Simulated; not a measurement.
The system is TiAs.

```
Ti As
1.0
     0.00000    2.88157    2.88157
     2.88157    0.00000    2.88157
     2.88157    2.88157    0.00000
Ti As
1 1
Direct
  0.00000 0.00000 0.00000
  0.75000 0.75000 0.75000
```

The cell was built by a generator and needn't be a form met in nature.

| Property | Result |
| --- | --- |
| Program | unnamed code |
| Task | relaxation of cell and atoms |
| Functional | r2SCAN |
| Potentials or basis | built-in PAW |
| Cutoff | 500 eV (not typed: the program's choice for these potentials) |
| k mesh | 8 × 8 × 8 |
| Occupations | fermi-dirac, width 0.05 eV |
| Spin | no spin polarisation |
| Hubbard terms | Ti d U = 4 eV |

At the start: volume 23.93 Å³/atom.

Task: Where does the relaxation end?

Result: It ends after 4 steps and the volume is 24.67 Å³/atom (+3.1 %); space group F-43m (No. 216, to 0.05 Å).

The path:
| step | energy change (eV) | largest force (eV/Å) | volume (Å³) |
| --- | --- | --- | --- |
| 1 | 0.0000 | 0.0000 | 47.85 |
| 2 | -0.0100 | 0.0000 | 49.46 |
| 3 | -0.0101 | 0.0000 | 49.34 |
| 4 | -0.0105 | 0.0000 | 49.34 |

Final structure:
```xyz
2
Lattice="0.0000 2.9110 2.9110 2.9110 0.0000 2.9110 2.9110 2.9110 0.0000" Properties=species:S:1:pos:R:3 pbc="T T T"
Ti    0.0000    0.0000    0.0000
As    4.3665    4.3665    4.3665
```

Caveat: the plane-wave basis is chosen anew once the cell has moved, so the energies of steps on either side of that aren't comparable; U without spin polarisation on a metal has little footing; the PAW data sets come from PBE, with cores solved anew for the run's functional, which leaves a small shift of forces and pressure; the U is typed as a test and isn't derived for this compound.

The r2SCAN+U cell relaxation behind this (2 atoms in its input) took 15 s on 2 threads of Intel Xeon Platinum 8375C (Ice Lake), with a peak memory of 0.59 GiB. Command: `dft run input.yaml --threads 2 --pin off --max-ram 5632MiB --backend cpu --events-out ev --progress --plain --runs-dir out`. The host was shared, so the time is rough. The program was a development build.
